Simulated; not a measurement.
Si$_{3}$W$_{4}$N$_{4}$O$_{12}$: short dynamics, then relaxation

A packing of 23 atoms, thrown in at random and pushed apart as soft spheres with like charges further apart (4 N, 12 O, 3 Si, 4 W) went through Langevin stages in a fixed cell of 12.69 Å³/atom, at one k point, without spin and with a Fermi–Dirac width of kT (0.05 eV at least). All numbers below come from an electronic-structure code, DFT PBE, scalar-relativistic, plane waves, PAW.

```json
{"thermostat (K)": "3800", "duration (fs)": "48", "friction (1/fs)": "0.030", "cutoff (eV)": "320", "mean T (K)": "5977", "mean P (GPa)": "8.6", "mean square displacement (Å²)": "0.70"}
{"thermostat (K)": "3800", "duration (fs)": "500", "friction (1/fs)": "0.030", "cutoff (eV)": "420", "mean T (K)": "3666", "mean P (GPa)": "9.8", "mean square displacement (Å²)": "3.54"}
{"thermostat (K)": "2740", "duration (fs)": "490", "friction (1/fs)": "0.030", "cutoff (eV)": "420", "mean T (K)": "2474", "mean P (GPa)": "6.7", "mean square displacement (Å²)": "1.43"}
{"thermostat (K)": "1520", "duration (fs)": "498", "friction (1/fs)": "0.030", "cutoff (eV)": "420", "mean T (K)": "1460", "mean P (GPa)": "6.0", "mean square displacement (Å²)": "0.30"}
{"thermostat (K)": "300", "duration (fs)": "500", "friction (1/fs)": "0.030", "cutoff (eV)": "420", "mean T (K)": "304", "mean P (GPa)": "3.9", "mean square displacement (Å²)": "0.06"}
```

Means run over the second half of a stage; pressure includes the kinetic part; displacements count from the stage's start, the atoms' common shift taken off.

Cell and atoms were then relaxed on coarser meshes and computed once more: Plane waves to 420 eV, a k mesh through Γ of 6×5×4 on the computed 23-atom cell and Gaussian smearing (0.02 eV); no spin polarisation.

Q: What structure is left?

A: One draw of many: 14.14 Å³/atom with a gap on the mesh of 0.25 eV, 1.60 eV/atom below the elements' standard states (static lattices, no corrections for gases) (a random packing after short dynamics, relaxed).

Counting as bonded all pairs within 1.2 times the summed covalent radii, but none from a metal cation to another cation:

```tsv
atom → neighbour	mean count	mean length (Å)	spread (Å)
N → O	0.25	1.31	0.00
N → Si	0.25	1.79	0.00
N → W	1.75	1.90	0.11
O → N	0.08	1.31	0.00
O → Si	0.92	1.64	0.04
O → W	1.08	1.96	0.10
Si → N	0.33	1.79	0.00
Si → O	3.67	1.64	0.04
W → N	1.75	1.90	0.11
W → O	3.25	1.96	0.10
```

Angles between all pairs of such bonds at an atom (mean ± spread): 141 ± 23° at N, 134 ± 20° at O, 109 ± 6° at Si, 106 ± 24° at W.

```xyz
23
Lattice="6.2062 0.4903 0.4250 0.4708 6.3997 -0.0008 0.3216 0.0642 8.2584" Properties=species:S:1:pos:R:3 pbc="T T T"
Si    4.8814    2.9831    5.0758
Si    3.0584    0.9047    3.5971
Si    3.8186    1.4007    0.6266
N     2.0625    6.5156    6.5036
N     4.5556    5.2744    0.3931
N     1.6062    3.5472    6.7227
N     5.2502    2.4573    0.4585
W     2.4051    4.9771    5.6694
W     1.3076    3.4396    2.8326
W     4.7934    4.0513    1.6220
W     0.9936    1.9061    7.1446
O     1.5921    1.6334    3.2687
O     5.0359    6.4487    7.9741
O     3.7825    1.8310    4.7240
O     6.0711    2.3617    5.9831
O     4.1421    4.1608    5.9236
O     5.4409    3.5038    3.5852
O     2.2894    1.7272    0.1749
O     3.3949    5.8011    4.1036
O     1.1279    4.6243    4.2782
O     0.5151    4.1303    1.3593
O     3.8949    0.9055    2.1876
O     3.0139    3.7199    2.2447
```

The final mesh leaves forces up to 0.33 eV/Å and stresses up to 0.3 GPa: the relaxation ran on a coarser mesh, so the cell's shape, its bonds and its energy belong partly to that mesh.

Spin-orbit coupling is left out, which matters for the bands of heavy elements. An odd mesh misses points on the zone edge, so a gap read on it can be too wide.

Cost: 6 runs of about 54 core-minutes in all (earlier runs that led there not counted), on Arm Neoverse V1 (shared hosts).